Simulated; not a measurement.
# RbCl at -1.0 GPa: from Born charge to LO–TO splitting and polaron coupling

All numbers below come from DFT LDA, scalar-relativistic, plane waves, PAW. Cutoff 420 eV, 6×6×6 k-points (Γ-centred), fixed occupations. No spin polarisation. Phonons by linear response, acoustic sum rule imposed.

The cell is fixed (symmetry leaves no force on the atoms) and stands under -1.0 GPa:
```
CELL_PARAMETERS angstrom
0.00000 3.67570 3.67570
3.67570 0.00000 3.67570
3.67570 3.67570 0.00000
ATOMIC_POSITIONS crystal
Rb 0.00000 0.00000 0.00000
Cl 0.25000 0.25000 0.25000
```

The cell is the ideal cubic zincblende prototype; this isn't the usual structure of the compound.

Linear response gives ν_TO = 114.7 cm⁻¹, Born charges ±1.069 e (positive on Rb) and ε∞ = 1.956. The primitive cell holds 99.323 Å³, and the masses are 85.468 and 35.450 amu.

Question: Find ν_LO and the static dielectric constant.

Answer: The long-wave field adds a restoring force: ω_LO² − ω_TO² = Z*²e²/(ε_vac ε∞ μV). In these units ν_LO² − ν_TO² = 4.92064×10⁷ Z*²/(μ V ε∞) cm⁻², with μ = m₁m₂/(m₁ + m₂) = 25.057 amu: 11549 cm⁻². So ν_LO = √(114.7² + 11549) = 157.2 cm⁻¹, and the run gives 157.2. Lyddane–Sachs–Teller then gives ε0 = ε∞ (ν_LO/ν_TO)² = 3.67, against 3.67 in the run (it forms both from the same three quantities, so the match checks the arithmetic only). Between ν_TO and ν_LO the dielectric function is negative and an undamped crystal reflects fully: a reststrahlen band from 63.6 to 87.2 μm.

Question: What do the Clausius–Mossotti polarisability and the Szigeti charge come to?

Answer: With the Lorentz local field, α = (3V/4π)(ε∞ − 1)/(ε∞ + 2) = 5.73 Å³ for the pair, and e_S = 3Z*/(ε∞ + 2) = 0.81 e. The Born charge includes the electrons' response to the dipole's own local field, and e_S takes that enhancement out. The Lorentz field assumes point-like polarisable ions, a fair picture at this small ε∞.

Question: How strongly does a slow electron couple to the LO mode?

Answer: For one isotropic parabolic band, Fröhlich's constant is α_F = (1/ε∞ − 1/ε0) √(m* Ry/ħω_LO), with Ry = 13.606 eV, ħω_LO = 19.5 meV and m* in free-electron masses: α_F = 0.2390 × 26.42 × √m* = 6.31 √m*. The band mass isn't part of this run; for m* = 0.1, 0.3 and 1 it gives 2.00, 3.46, 6.31. In weak coupling the polaron lies α_F ħω_LO below the band edge (67 meV at m* = 0.3) with a mass m*(1 + α_F/6); past α_F of about 5 or 6 that expansion fails. A semilocal functional's ε∞ tends to be too large, which taken alone lowers α_F.

Cost: 1 run of about 3.8 core-minutes, on Intel Xeon Processor @ 2.50GHz (Skylake/Cascade Lake) (shared hosts).